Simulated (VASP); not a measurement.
# CsI: convergence, polarisability of a molecule

CsI, molecule in box, 2 atoms in the cell. PBE; PAW potentials I, Cs_sv (PBE set). VASP 6.6.1.

Wanted: along x, y and z of the box within 2 %.

Starting geometry: molecule relaxed first with the same functional.

POSCAR of the starting run:
```
CsI
1.0
   13.3200000000      0.0000000000      0.0000000000
    0.0000000000     13.3200000000      0.0000000000
    0.0000000000      0.0000000000     13.3200000000
I Cs
1 1
Direct
    0.5000000096      0.4999999917      0.3752910343
    0.4999999904      0.5000000083      0.6247089657
```

The series start from field step (eV/A): 0.05; vacuum between images (Å): 10; Cutoff ENCUT (eV): 290; PREC: Accurate; LREAL: .FALSE.. Each series keeps the choices made before it, and each single choice may use up half of a tolerance. Times cover all steps of a run.

## Field step (eV/A)

| Field step (eV/A) | Along x, y and z of the box, largest deviation against the largest value | Time (s) |
|---|---|---|
| 0.3 | 4.7 % | 112 |
| 0.1 | 0.5 % | 89 |
| 0.05 | 0.13 % | 116 |
| 0.02 (reference) | 0 % | 85 |

## Vacuum between images (Å)

| Vacuum between images (Å) | Along x, y and z of the box, largest deviation against the largest value | Time (s) |
|---|---|---|
| 5 | 33 % | 22 |
| 7 | 7 % | 39 |
| 10 | 1.2 % | 89 |
| 13 (reference) | 0 % | 178 |

## Cutoff ENCUT (eV)

| Cutoff ENCUT (eV) | Along x, y and z of the box, largest deviation against the largest value | Time (s) |
|---|---|---|
| 220 | 0.0087 % | 100 |
| 250 | 0.0065 % | 142 |
| 290 | 0.0081 % | 178 |
| 330 (reference) | 0 % | 213 |

## PREC

| PREC | Along x, y and z of the box, largest deviation against the largest value | Time (s) |
|---|---|---|
| Accurate | 0 % | 100 |
| Normal | 0.01 % | 42 |

## LREAL

| LREAL | Along x, y and z of the box, largest deviation against the largest value | Time (s) |
|---|---|---|
| .FALSE. | 0 % | 42 |
| Auto | 0.015 % | 43 |

## Question

The rows run from the loosest to the tightest (no order: PREC, LREAL). For each series: choose the loosest value from which every tighter one stays within half of the tolerance; where there is no order, keep the first row unless others stay within half of the tolerance and take at least 30 % less time, and then take the fastest.

## Answer

- field step (eV/A): 0.1
- vacuum between images (Å): 13, the tightest run, since the next looser one is off by more than half of the tolerance (convergence isn't shown beyond it)
- Cutoff ENCUT (eV): 220
- PREC: Normal
- LREAL: .FALSE.

## All choices together

| Input | Along x, y and z of the box, largest deviation against the largest value | Time (s) |
|---|---|---|
| program defaults, no LDIPOL (naive) | 100 % | 16 |
| chosen settings | 0.53 % | 42 |
| reference settings throughout | 0 % | 197 |

The chosen settings stay within the tolerance of the reference run, but the reference itself isn't shown to be converged in: vacuum between images (Å).

Values of the reference run: Along x, y and z of the box: 10.22, 10.22, 18.36 Å³.

## The input

INCAR.step1:
```
SYSTEM = CsI
  ALGO = Normal
  DIPOL = 0.5 0.5 0.5
  EDIFF = 1E-7
  EFIELD = -0.1
  ENCUT = 220
  GGA = PE
  IDIPOL = 1
  ISMEAR = 0
  ISYM = 0
  LASPH = .TRUE.
  LCHARG = .FALSE.
  LDIPOL = .TRUE.
  LREAL = .FALSE.
  LWAVE = .FALSE.
  NELM = 120
  PREC = Normal
  SIGMA = 0.01
```

INCAR.step2, as INCAR.step1 but for:
```
- EFIELD = -0.1
+ EFIELD = 0.1
```

INCAR.step3, as INCAR.step2 but for:
```
- EFIELD = 0.1
- IDIPOL = 1
+ EFIELD = -0.1
+ IDIPOL = 2
```

INCAR.step4, as INCAR.step3 but for:
```
- EFIELD = -0.1
+ EFIELD = 0.1
```

INCAR.step5, as INCAR.step4 but for:
```
- EFIELD = 0.1
- IDIPOL = 2
+ EFIELD = -0.1
+ IDIPOL = 3
```

INCAR.step6, as INCAR.step5 but for:
```
- EFIELD = -0.1
+ EFIELD = 0.1
```

KPOINTS:
```
Automatic mesh
0
Gamma
  1 1 1
  0 0 0
```

POSCAR:
```
CsI
1.0
   16.3200000000      0.0000000000      0.0000000000
    0.0000000000     16.3200000000      0.0000000000
    0.0000000000      0.0000000000     16.3200000000
I Cs
1 1
Direct
    0.5000000078      0.4999999932      0.3982154766
    0.4999999922      0.5000000068      0.6017845234
```

Commands (each step's output is kept before the next begins):
```
cat potpaw_PBE.64/I/POTCAR potpaw_PBE.64/Cs_sv/POTCAR > POTCAR
cp INCAR.step1 INCAR
mpirun -np 4 vasp_gam > vasp.out
rm WAVECAR CHG
cp INCAR.step2 INCAR
mpirun -np 4 vasp_gam > vasp.out
rm WAVECAR CHG
cp INCAR.step3 INCAR
mpirun -np 4 vasp_gam > vasp.out
rm WAVECAR CHG
cp INCAR.step4 INCAR
mpirun -np 4 vasp_gam > vasp.out
rm WAVECAR CHG
cp INCAR.step5 INCAR
mpirun -np 4 vasp_gam > vasp.out
rm WAVECAR CHG
cp INCAR.step6 INCAR
mpirun -np 4 vasp_gam > vasp.out
```

The chosen input took VASP 6.6.1 42 s on 4 cores (Intel Xeon 6975P-C (Granite Rapids)), a shared host.
